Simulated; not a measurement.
## In2AsN (ordering on wurtzite): the band gap by level of theory

All numbers come from a PAW code. Note: simulated data, non-magnetic, for a generated structure that need not be the stable one.

Structure: In2AsN as one 4-atom ordering (P3m1) on the wurtzite lattice, at its r2SCAN minimum. Space group P3m1 (No. 156), trigonal; conventional cell a = 3.886 Å, c = 6.572 Å, 21.48 Å³ an atom. Around N lie 4 In at 2.17–2.31 Å; around As lie 4 In at 2.54–2.65 Å; around In lie 1 N at 2.17 Å and 3 As at 2.54 Å; around In lie 3 N at 2.31 Å and 1 As at 2.65 Å.

```cif
data_structure
_symmetry_space_group_name_H-M 'P3m1'
_symmetry_Int_Tables_number 156
_cell_length_a 3.8857
_cell_length_b 3.8857
_cell_length_c 6.5723
_cell_angle_alpha 90.000
_cell_angle_beta 90.000
_cell_angle_gamma 120.000
_cell_volume 85.94
loop_
_atom_site_label
_atom_site_type_symbol
_atom_site_symmetry_multiplicity
_atom_site_Wyckoff_symbol
_atom_site_fract_x
_atom_site_fract_y
_atom_site_fract_z
_atom_site_occupancy
N1 N 1 c 0.66667 0.33333 0.00192 1
As1 As 1 b 0.33333 0.66667 0.48987 1
In1 In 1 c 0.66667 0.33333 0.67231 1
In2 In 1 b 0.33333 0.66667 0.08590 1
```

Relaxed lattice by functional, symmetry kept:
```
functional   k mesh  a (Å)  c (Å)  volume (Å³/atom)
       PBE  12×12×4  3.930  6.651             22.25
    r2SCAN  12×12×4  3.886  6.572             21.48
```

Gaps on the r2SCAN cell, each the least over its mesh and the special points:
```csv
level,k mesh,gap (eV),kind,edges,least direct gap (eV),rough cost
PBE,12×12×4,none (overlap 0.44),–,–,–,50 core-seconds
PBE+SOC,12×12×4,none (overlap 0.36),–,–,–,4 core-minutes
r2SCAN,12×12×4,none (overlap 0.40),–,–,–,80 core-seconds
```
All runs use a smearing of 0.02 eV.
Wave cutoffs: 420 eV, 500 eV (r2SCAN).
Points off the special ones are mesh points or PBE's searched band edges, reused at the other levels.
Costs come from shared machines and give only the order; PBE's includes the band path. The runs had 2 threads of Arm Neoverse N1 (shared host).

With r2SCAN the bands overlap by 0.40 eV (counted from 1, band 23 peaks at Γ and band 24 bottoms out at Γ–M (0.33 of the way from Γ)): no gap. With PBE+SOC the bands overlap by 0.36 eV (counted from 1, band 46 peaks at Γ and band 47 bottoms out at K–Γ (0.70 of the way from K)): no gap.

No level opens a gap, but no hybrid is among them, and semilocal functionals can close a real gap.

Only the levels marked +SOC include spin-orbit coupling.

Overlapping bands make a metal at that level, for which these meshes are coarse; small forces, stresses and energy differences are uncertain. A small overlap in a semilocal functional can be an artefact that a hybrid or GW lifts.
